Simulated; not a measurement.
An input for a plane-wave PAW code:

```yaml
crystal:
  lattice:
    - [-1.9729395623, 1.9729395623, 3.2358237551]
    - [1.9729395623, -1.9729395623, 3.2358237551]
    - [1.9729395623, 1.9729395623, -3.2358237551]
  atoms:
    - { symbol: Ba, position: [0.0, 0.0, 0.0] }
    - { symbol: O, position: [0.406, 0.406, 0.0] }
    - { symbol: O, position: [0.594, 0.594, 0.0] }
basis:
  ecutwfc: 420
  ecutrho_ratio: 4
kpoints:
  mp_grid: { grid: [12, 12, 12] }
hamiltonian:
  xc: pbesol
scf:
  occupations: { method: gaussian, width: 0.05 }
output:
  forces: true
  stress: true
  eigenvalues: true
relax:
  f_tol: 0.01
  max_steps: 60
  cell: { stress_tol: 0.04 }
```

Launched as:
```sh
dft run input.yaml --threads 4 --pin off --max-ram 8192MiB --backend cpu --events-out ev --progress --plain --runs-dir out
```

The start was a prototype's sites filled with these elements; the Crystallography Open Database holds the compound in this structure.

Before reading the output: what should come out?

Final volume 16.03 Å³/atom, energy lowered by 435.4 meV/atom, pressure 0.0 GPa, gap on the mesh 2.06 eV (PBEsol, scalar-relativistic).

About how long does the run take on 4 threads of Arm Neoverse V2, on a shared host, and how much memory does it need?

About 20 s, with a peak of 0.44 GiB.

Output, machine lines left out:

```
Pseudopotentials: kind: paw
Pseudopotential: Ba, paw, valence charge 10, recommended cutoff 420 eV (normal), Ba.paw
Pseudopotential: O, paw, valence charge 6, recommended cutoff 420 eV (normal), O.paw
Crystal: 3 atoms, lattice volume = 50.382 Å³
Basis set: ecut = 420 eV, 991 PW (Γ), exchange–correlation on 60×60×60 points (8 copies of the dense FFT grid, shifted against one another)
Bands: 15, of which v1, the nominal top of the filled ones, is band 11 counted from 1 (10 counted from 0)
Symmetry: 16 space group operations
Space group: I4/mmm (ITA 139), of the structure as read, at distance tolerance 3.7e-5 Å
k-points: 163 of 1728
Initial density: superposition of atomic densities (neutral atoms: chi_scale 0, normalization atom), corrected by the library's trained network
Initial wavefunctions: pseudopotential atomic-orbital guess
Functional: x = pbesol(κ = 0.804, μ = 0.12346), c = pbesol(β = 0.046)
```

SCF trace (energy estimate counted from the last row; the run made several SCF loops, for ionic steps, more bands or searches for a lower state, numbered loop.iteration):
| iteration | ΔE (eV) | density residual (eV) |
| --- | --- | --- |
| 1.1 | 1.296 | 4.89e-2 |
| 1.2 | 1.307 | 1.15e-3 |
| 1.3 | 1.306 | 7.20e-5 |
| 1.4 | 1.306 | 1.15e-6 |
| 1.5 | 1.306 | 2.13e-8 |
| 1.6 | 1.306 | 1.47e-9 |
| 2.1 | 0.239 | 1.77e-1 |
| 2.2 | 0.286 | 1.17e-2 |
| 2.3 | 0.286 | 8.98e-4 |
| 2.4 | 0.286 | 1.87e-5 |
| 2.5 | 0.286 | 4.62e-7 |
| 2.6 | 0.286 | 2.18e-8 |
| 3.1 | 0.012 | 5.34e-2 |
| … | … | … |
| 10.3 | 0.000 | 2.02e-10 |
| 10.4 | 0.000 | 3.65e-11 |
| 10.5 | 0.000 | 2.16e-13 |
| 10.6 | 0.000 | 5.23e-14 |

```
SCF converged after 6 iterations
Free energy (F): -6985.133281 eV
E sigma→0 (E₀):  -6985.133281 eV
Fermi energy:    9.925732 eV
--- Forces (eV/Å), atoms counted from 1 ---
  atom   1  Ba     0.00000000     0.00000000     0.00000000
  atom   2  O      0.00000000     0.00000000    -0.00015121
  atom   3  O      0.00000000     0.00000000     0.00015121
--- Stress (GPa, compression-positive) ---
       -0.003658       0.000000       0.000000
        0.000000      -0.003658       0.000000
        0.000000       0.000000      -0.012131
  P = ⅓ Tr σ = -0.0065 GPa (-0.065 kbar)
--- Relaxed structure (8 steps of the walk, 8 accepted, 2 SCFs on fresh bases) ---
  F+E_penalty+E_count = -6985.13328141 eV   max|allowed force component| = 1.512e-4 eV/Å   (the final SCF, on the basis selected at the relaxed cell)
  cell:  # Å, volume = 48.0921 Å³
    - [-1.88678, 1.88678, 3.37731]
    - [1.88678, -1.88678, 3.37731]
    - [1.88678, 1.88678, -3.37731]
  atoms:
    - { symbol: Ba, position: [0.00000, 0.00000, 0.00000] }
    - { symbol: O, position: [0.39124, 0.39124, 0.00000] }
    - { symbol: O, position: [0.60876, 0.60876, 0.00000] }
```

Absolute energies hang on the potentials; compare differences alone.

Kohn–Sham gaps of semilocal functionals lie under measured ones, often by a third or more. Scalar-relativistic only: spin–orbit splittings of the heavy atoms' levels are missing.
